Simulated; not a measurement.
# TiAl2: what a guessed cell relaxes into

Aim: relax a trial structure of TiAl2 and see where it ends.

Program: an electronic-structure code. Level of theory: DFT PBE, scalar-relativistic, plane waves, PAW. These are calculated values, not measurements.

## 1. The system as given

The structure is tetragonal, space group P4_2/mnm (No. 136). Conventional cell: a = 4.622 Å, b = 4.622 Å, c = 4.623 Å, α = 90.00°, β = 90.00°, γ = 90.00°. Ti (site symmetry mmm) is surrounded by 2 Al at 2.09 Å. Al (site symmetry m2m) has 1 Ti at 2.09 Å and 1 Al at 2.35 Å in its first shell of neighbours.

Coordinates:

```cif
data_structure
_symmetry_space_group_name_H-M 'P4_2/mnm'
_symmetry_Int_Tables_number 136
_cell_length_a 4.6222
_cell_length_b 4.6222
_cell_length_c 4.6229
_cell_angle_alpha 90.000
_cell_angle_beta 90.000
_cell_angle_gamma 90.000
_cell_volume 98.77
loop_
_atom_site_label
_atom_site_type_symbol
_atom_site_symmetry_multiplicity
_atom_site_Wyckoff_symbol
_atom_site_fract_x
_atom_site_fract_y
_atom_site_fract_z
_atom_site_occupancy
Ti1 Ti 2 b 0.00000 0.00000 0.50000 1
Al1 Al 4 f 0.82035 0.82035 0.00000 1
```

Recipe of the guess: random cell by space group and Wyckoff sites (P4_2/mnm, No. 136). The dimensions are guesses.

## 2. Probe: one point on a coarse mesh

Contents of input.yaml:

```yaml
crystal:
  lattice:
    - [4.62215745, 0.0, 0.0]
    - [0.0, 4.62215745, 0.0]
    - [0.0, 0.0, 4.62290796]
  atoms:
    - { symbol: Ti, position: [0.0, 0.0, 0.5] }
    - { symbol: Ti, position: [0.5, 0.5, 0.0] }
    - { symbol: Al, position: [0.82035064, 0.82035064, 0.0] }
    - { symbol: Al, position: [0.17964936, 0.17964936, 0.0] }
    - { symbol: Al, position: [0.67964936, 0.32035064, 0.5] }
    - { symbol: Al, position: [0.32035064, 0.67964936, 0.5] }
basis:
  ecutwfc: 420
kpoints:
  mp_grid: { grid: [4, 4, 4] }
hamiltonian:
  xc: pbe
scf:
  occupations: { method: gaussian, width: 0.1 }
  lower_state_search: "off"
output:
  forces: true
  stress: true
  eigenvalues: true
```

Run with:

```bash
dft run input.yaml --threads 1 --pin off --max-ram 2560MiB --backend cpu --events-out ev --progress --plain --runs-dir out
```

Further runs follow: rough relaxation on the coarse mesh; spin check on a coarse mesh; full relaxation.

What does the calculation give? Wanted: conventional cell; volume; energy over the elements; gap on the mesh.

**Answer**, as computed:

| quantity | value |
| --- | --- |
| symmetry at the end (tolerance 0.05 Å) | space group P4_2/mnm (No. 136) |
| conventional cell | a = 5.361 Å, b = 5.361 Å, c = 4.868 Å, α = 90.00°, β = 90.00°, γ = 90.00° |
| volume | 23.32 Å³/atom |
| energy over the elements | +0.73 eV/atom |
| gap on the mesh | none (metal) |

What this shows: The space group P4_2/mnm (No. 136) is kept, and the volume per atom grows by 41.6 % from the first guess. With a positive formation energy it can't be a ground state. No finished test with a distortion of lower symmetry is shown, so the end may be a saddle point. Other magnetic orders were not searched.

Wall time of the runs with 6 atoms in the input, where recorded: PBE single point (2 runs), 2.5 to 18 s each; PBE cell relaxation (2 runs), 27 to 69 s each. They ran on one thread of Arm Neoverse V1. The times give a sense of scale, and aren't a controlled comparison. The hosts were shared, and the program was a development build.
